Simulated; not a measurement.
# Ligand exchange: HCl + C4H10O → H2O + C4H9Cl

Species: HCl, singlet; C4H10O (tert-butanol) `CC(C)(C)O`, singlet; H2O (water) `O`, singlet; C4H9Cl (2-chloro-2-methylpropane) `CC(C)(C)Cl`, singlet. The partners trade Cl for OH: H–Cl and C–OH bonds give way to H–OH and C–Cl.

Shapes, held fixed at every level: PBE0-D4/def2-TZVP. Flexible molecules stand in one conformer, not always the lowest. Programs: an electronic-structure code. Electronic energies: no zero-point or thermal term.

```
               level                    kind  ΔE (kJ/mol)  less CCSD(T)/CBS estimate core time (sum over the molecules)
         HF/def2-SVP            Hartree–Fock         +1.3                      +27.2                                  –
   PBE-D4/def2-TZVPP                     GGA        -22.4                       +3.5                               26 s
r2SCAN-D4/def2-TZVPP                meta-GGA        -19.6                       +6.3                               46 s
  PBE0-D4/def2-TZVPP           global hybrid        -21.7                       +4.2                               35 s
  wB97M-V/def2-TZVPP  range-separated hybrid        -19.4                       +6.5                            1.9 min
    CCSD(T)/def2-SVP   coupled cluster or CI         -3.8                      +22.1                               70 s
     CCSD/def2-TZVPP   coupled cluster or CI        -17.1                       +8.8                                  –
CCSD(T)/CBS estimate   coupled cluster or CI        -25.9                        0.0                             12 min
```

The highest level, CCSD(T)/CBS estimate, gives ΔE = -25.9 kJ/mol; the levels span -25.9 to +1.3. They disagree on the sign: 1 of 8 are positive. The column of differences is taken from that level and isn't an error. No measured value is set beside it here. The CBS estimate extrapolates MP2 from def2-TZVPP and def2-QZVPP and adds CCSD(T) − MP2 in the triple-zeta set, cores frozen. CCSD(T)/CBS estimate lies outside the range of all other levels here, so it shouldn't be taken on trust. Core time is wall time times threads, on shared x86 and Arm servers, and rough.

Cost: 27 of the runs behind this (inputs of 2 to 15 atoms) took 0.1 s to 17 min of wall time each (median 1.5 s), on 2 to 4 threads of Arm Neoverse V1 or Intel Xeon 6975P-C (where recorded). Among them: PBE-D4/def2-TZVPP single point (4 runs, 2 to 15 atoms), 0.25 to 4.4 s each; PBE0-D4/def2-TZVP vibrational analysis (3 runs, 2 to 14 atoms), 0.8 s to 2.4 min each; r2SCAN-D4/def2-TZVPP single point (4 runs, 2 to 15 atoms), 0.45 to 7.5 s each; CCSD(T)/def2-TZVPP single point (4 runs, 2 to 15 atoms), 0.25 s to 17 min each. The times give a sense of scale, and aren't a controlled comparison. Some hosts were shared, and the program was a development build.
